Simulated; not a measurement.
**LaIr2Si2 (ThCr2Si2 type): other levels of theory at one geometry**

The task here is to estimate one member of a computed series from the others.

Method: DFT at several levels, plane waves, PAW.

2 further runs of the same task are left out: 2 that didn't finish.

### The starting structure

The structure is tetragonal, space group I4/mmm (No. 139). Conventional cell: a = 4.141 Å, b = 4.141 Å, c = 10.368 Å, α = 90.00°, β = 90.00°, γ = 90.00°. La (site symmetry 4/mmm) is surrounded by 8 Si at 3.21 Å and 8 Ir at 3.32 Å. Ir (site symmetry -4m2) is surrounded by 4 Si at 2.43 Å. Si (site symmetry 4mm) is surrounded by 4 Ir at 2.43 Å and 1 Si at 2.65 Å and 4 La at 3.21 Å.

Coordinates:

```cif
data_structure
_symmetry_space_group_name_H-M 'P 1'
_symmetry_Int_Tables_number 1
_cell_length_a 5.9539
_cell_length_b 5.9539
_cell_length_c 5.9539
_cell_angle_alpha 139.295
_cell_angle_beta 139.295
_cell_angle_gamma 58.926
_cell_volume 88.91
loop_
_atom_site_label
_atom_site_type_symbol
_atom_site_fract_x
_atom_site_fract_y
_atom_site_fract_z
_atom_site_occupancy
La1 La 0.00000 0.00000 0.00000 1
Ir1 Ir 0.75000 0.25000 0.50000 1
Ir2 Ir 0.25000 0.75000 0.50000 1
Si1 Si 0.37236 0.37236 0.00000 1
Si2 Si 0.62764 0.62764 0.00000 1
```

This cell comes from an earlier session at PBE: 17.782 Å³/atom at 0.01 GPa, on a 10×10×10 mesh, a metal on this mesh.

Levels to run: PBE+SOC; r²SCAN; PBEsol; LDA; HSE06. Hardware: 4 threads of Arm Neoverse V1, shared host.

Set-up of the first run:

input.yaml

```yaml
crystal:
  lattice:
    - [-2.0707252309, 2.0707252309, 5.1838743532]
    - [2.0707252309, -2.0707252309, 5.1838743532]
    - [2.0707252309, 2.0707252309, -5.1838743532]
  atoms:
    - { symbol: La, position: [0.0, 0.0, 0.0] }
    - { symbol: Ir, position: [0.75, 0.25, 0.5] }
    - { symbol: Ir, position: [0.25, 0.75, 0.5] }
    - { symbol: Si, position: [0.3723637247, 0.3723637247, 0.0] }
    - { symbol: Si, position: [0.6276362753, 0.6276362753, 0.0] }
basis:
  ecutwfc: 420
  ecutrho_ratio: 4
kpoints:
  mp_grid: { grid: [10, 10, 10] }
hamiltonian:
  xc: pbe
scf:
  occupations: { method: gaussian, width: 0.05 }
output:
  forces: true
  stress: true
  eigenvalues: true
  populations: true
  hubbard: { sites: [{ species: La, l: f }] }
  dos: { projected: true, de: 0.02 }
  write_density: true
  write_potential: true
  elf: true
  volumetric_format: npy
magnetization:
  noncollinear: true
  spin_orbit: true
```

Launch:

```
$ dft run input.yaml --threads 4 --pin off --max-ram 7168MiB --backend cpu --events-out ev --progress --plain --runs-dir out
```

Steps of the session up to this table: PBE+SOC; r²SCAN; PBEsol; LDA; HSE06.

One table of the session follows, with a row left open; its other results are not shown here.

| level | pressure (GPa) |
| --- | --- |
| PBE | 0.0 |
| LDA | ? |
| PBEsol | -5.2 |
| PBE+SOC | -0.1 |
| r²SCAN | -2.1 |
| HSE06 | -4.4 |

**Question.** Estimate the row for LDA.

As computed: pressure (GPa): -8.3. In the column «pressure (GPa)» it is the lowest.

The pressure runs from -8.3 GPa (LDA) to 0.0 GPa (PBE); a negative pressure means that level wants a smaller cell, a positive one a larger cell. Total energies of different levels have different zeros and can't be compared.

To keep in mind: Warnings in the runs' records: filled band counts differ across k points, stress scf threshold loose, stress exchange threshold loose.
